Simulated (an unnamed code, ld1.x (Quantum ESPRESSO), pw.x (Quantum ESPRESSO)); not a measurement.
# tungsten: does the TM potential hold in the solid?

| Property | Result |
| --- | --- |
| Element | tungsten |
| Generator | ld1.x (Quantum ESPRESSO) 7.5 |
| Type | norm-conserving Troullier–Martins (Kleinman–Bylander form) |
| Functional | PBE |
| Relativity | scalar-relativistic |
| Frozen core | [Xe] 4f14 |
| Valence charge | 6 |
| Reference configuration | 5d4 6s2 6p0 |
| Partial waves | 6p (bound, empty): rc 4.15 bohr; 5d (bound): rc 1.90 bohr; 6s (bound): rc 1.90 bohr |
| Local potential | the s channel |
| Core correction | none |

Atomic tests: cutoffs needed: 30 Ry and 70 Ry (the cutoffs (Ry, on a coarse ladder) from which the occupation-weighted sum of valence levels, in a spherical-Bessel basis at the reference potential, stays within 10 and 1 mRy of its value at 400 Ry); ghost test: no extra level below or beside the all-electron valence levels (p, d, s, f tested) (spherical-Bessel basis up to 400 Ry, 20 bohr box); largest excitation error: +161 meV (all-electron minus pseudo) for 5d4 6s0 6p0, out of 7 test configurations.

Crystal test: sc W in pw.x 7.5, no spin, 12³ k-points, Fermi–Dirac smearing 0.01 Ry, cutoffs 85/340 Ry. The reference is all-electron LAPW (unnamed code) with the same functional, mesh and smearing; V0 and B0 come from Birch–Murnaghan fits to the pressures at five volumes. Errors are pseudo minus all-electron; Δ is the rms difference of the E(V) curves that follow from these fits, minima aligned, over ±6 % about the mean V0. Mesh and smearing are coarse, so the numbers serve the comparison and aren't converged zero-temperature values; the lattice is a test structure that the element need not adopt.

All-electron: a0 = 2.638 Å (V0 = 18.36 Å³/atom), B0 = 216.4 GPa.

Question: How far does the potential miss the all-electron equation of state?

Answer: mean pressure error (GPa): +5.69; a0 (Å): 2.661; a0 error (%): +0.89; B0 error (%): -4.2; Δ (meV/atom): 22.8. The largest radius (4.15 bohr) exceeds half the bond length (2.50 bohr), so the spheres overlap, which is one possible source of error among others. This is a poor potential for the solid. The logarithmic derivative shows an extra or strongly shifted pseudo pole above the reference energy (s near 0.83 Ry).

| V (Å³/atom) | P all-electron (GPa) | P pseudo (GPa) |
| --- | --- | --- |
| 17.612 | 9.79 | 16.24 |
| 18.076 | 3.46 | 9.51 |
| 18.539 | -2.09 | 3.58 |
| 19.002 | -6.95 | -1.63 |
| 19.466 | -11.21 | -6.23 |

Question: At the middle volume, how do free energy and pressure move when the wave cutoff is lowered (ecutrho kept at four times it)?

Answer:

```
cutoff (Ry)  shift of F (meV/atom)  shift of P (GPa)
         38                  +30.8             +0.17
         51                  +20.1             -0.24
         68                   +2.8             +0.14
```

The run at the middle volume (84 k-points, 8 iterations) took about 14 s on one core of a shared host (Neoverse-V1, 32 threads, 247 GiB, load 13).
